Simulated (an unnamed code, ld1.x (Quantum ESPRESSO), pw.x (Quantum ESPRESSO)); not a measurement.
Equation-of-state test of one RRKJ potential (hydrogen (H))

ld1.x (Quantum ESPRESSO) 7.5 input, shortened:

```
&input
   title='H', zed=1., rel=1, dft='PBESOL', iswitch=3,
   config='1s1 2p-2'
 /
 &inputp
   pseudotype=2, tm=.false., lloc=0,
   nlcc=.false.
 /
2
2P  2  1  -2.00  -0.05  1.20  1.20  0.0
1S  1  0   1.00   0.00  1.50  1.50  0.0
 &test
   configts(1)='1s1'
 /
```

Atomic tests: cutoffs needed: 18 Ry and 30 Ry (the cutoffs (Ry, on a coarse ladder) from which the occupation-weighted sum of valence levels, in a spherical-Bessel basis at the reference potential, stays within 10 and 1 mRy of its value at 400 Ry); ghost test: no extra level below or beside the all-electron valence levels (p, s, d, f tested) (spherical-Bessel basis up to 400 Ry, 20 bohr box).

Crystal test: diamond H in pw.x 7.5, no spin, 15³ k-points, Fermi–Dirac smearing 0.01 Ry, cutoffs 40/160 Ry. The reference is all-electron LAPW (unnamed code) with the same functional, mesh and smearing; V0 and B0 come from Birch–Murnaghan fits to the pressures at five volumes. Errors are pseudo minus all-electron; Δ is the rms difference of the E(V) curves that follow from these fits, minima aligned, over ±6 % about the mean V0. Mesh and smearing are coarse, so the numbers serve the comparison and aren't converged zero-temperature values; the lattice is a test structure that the element need not adopt.

All-electron: a0 = 2.994 Å (V0 = 3.35 Å³/atom), B0 = 95.5 GPa.

Q: How far does the potential miss the all-electron equation of state?

A: mean pressure error (GPa): +1.52; a0 (Å): 3.009; a0 error (%): +0.52; B0 error (%): -0.4; Δ (meV/atom): 1.1. The largest radius (1.50 bohr) exceeds half the bond length (1.22 bohr), so the spheres overlap, which is one possible source of error among others. This is a poor potential for the solid.

| V (Å³/atom) | P all-electron (GPa) | P pseudo (GPa) |
| --- | --- | --- |
| 3.187 | 5.27 | 7.03 |
| 3.271 | 2.49 | 4.11 |
| 3.355 | -0.03 | 1.48 |
| 3.439 | -2.30 | -0.89 |
| 3.523 | -4.34 | -3.03 |

Q: At the middle volume, how do free energy and pressure move when the wave cutoff is lowered (ecutrho kept at four times it)?

A:

```
cutoff (Ry)  shift of F (meV/atom)  shift of P (GPa)
         18                  +77.9             -9.20
         24                  +18.7             -3.91
         32                   +1.2             -0.58
```

The run at the middle volume (120 k-points, 5 iterations) took about 1.3 s on one core of a shared host (Neoverse-V2, 192 threads, 742 GiB, load 60).
